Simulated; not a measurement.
BaGaBH: reading a single point

```yaml
crystal:
  lattice:
    - [4.13253, 0.00000, 0.00000]
    - [-2.06627, 3.57888, 0.00000]
    - [0.00000, 0.00000, 5.06328]
  atoms:
    - { symbol: Ba, position: [0.00000, 0.00000, 0.00000] }
    - { symbol: H, position: [0.66670, 0.33330, 0.87590] }
    - { symbol: B, position: [0.33330, 0.66670, 0.45550] }
    - { symbol: Ga, position: [0.66670, 0.33330, 0.54230] }
```

Single point with PBE, no spin polarisation. Cutoff 420 eV, PAW datasets, 9×9×7 Γ-centred k mesh, fermi-dirac filling (width 0.0128 eV).

**Formation energy.** 0.16 eV an atom against the elements' usual phases (free molecules for gases, crystals otherwise, with no correction for O₂ or N₂), so at this geometry it isn't bound against them. Relaxing would lower it.
**Electronic structure.** It is a metal, with about 4.2 states/eV a cell as the mean within 0.25 eV of the Fermi level, mostly B p (63 %).
**Stress.** The pressure is -3.0 GPa (compression positive), so with the atoms held at these fractions the cell would first shrink; the forces are large, so a full relaxation may end otherwise. The principal stresses -3.8, -3.8, -1.3 GPa differ, so its shape would change too.
**Charges.** Bader charges in e: Ba +1.21, Ga +0.30, B -0.97, H -0.54. In the mean Ba gives up most and B takes most.

Origin: a known structure type with other elements, at an estimated volume, so it need not be a known compound. Caveats: many states at the Fermi level without spin polarisation, so a magnetic state may lie lower.

Run time: the run behind this (4 atoms in its input) took 1.9 min of wall time on one thread (processor not recorded). The program was a development build.
